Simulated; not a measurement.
Level of theory: DFT PBE, scalar-relativistic, plane waves, PAW. All cells share a 420 eV cutoff and Γ-centred k meshes spaced at most about 0.3 Å⁻¹ (about 0.25 or finer for metals, 2π included). No spin polarisation.

Temperature and zero-point effects are left out.

Compare these two cells of Y₃NbO₂, each relaxed at this level.

A. Space group P4/mmm (No. 123), tetragonal, a = 3.009 Å, c = 11.193 Å. Y on a site of symmetry 4mm has 4 O at 2.77 Å, 5 Y at 3.01–3.14 Å and 4 Nb at 3.25 Å; around Y on a site of symmetry 4/mmm lie 8 O at 2.53 Å and 6 Y at 3.01–3.14 Å; Nb is surrounded by 4 Nb at 3.01 Å and 8 Y at 3.25 Å; O has 4 Y at 2.53 Å, 1 O at 2.74 Å, 4 Y at 2.77 Å and 4 O at 3.01 Å.

B. Space group P-3m1 (No. 164), trigonal, a = 3.913 Å, c = 9.235 Å. Around Y on a site of symmetry 3m lie 3 O at 2.27 Å, 3 Nb at 3.05 Å, 3 Y at 3.43 Å and 6 Y at 3.91 Å; Y on a site of symmetry -3m is surrounded by 2 O at 2.36 Å, 6 Y at 3.43 Å and 6 Y at 3.91 Å; Nb is surrounded by 2 O at 2.26 Å and 6 Y at 3.05 Å; O is surrounded by 1 Nb at 2.26 Å and 4 Y at 2.27–2.36 Å.

Problem. Which is lower in energy, and by how much?

Solution. B is lower, by 241 meV/atom. A has space group P4/mmm (No. 123), 16.9 Å³/atom and no gap on its mesh; B has space group P-3m1 (No. 164), 20.4 Å³/atom and no gap. Counting O atoms around Nb and Y (those within 1.25 times the shortest such distance or 1.15 times the sum of covalent radii, 1.27 where that leaves under three; a plus sign parts nearer from farther groups; the shortest distance is added where it exceeds 1.18 times the sum of covalent radii; a slash parts the counts of unlike sites), A has Y 4/8, Nb 2+8 from 4.2 Å and B has Y 2/3, Nb 2. The lower one is the more open, so pressure narrows the difference. Both come from invented guesses.

A magnetic state wasn't ruled out in cells without spin, among them P4/mmm, P-3m1. Cells relaxed within their symmetry can be saddle points.
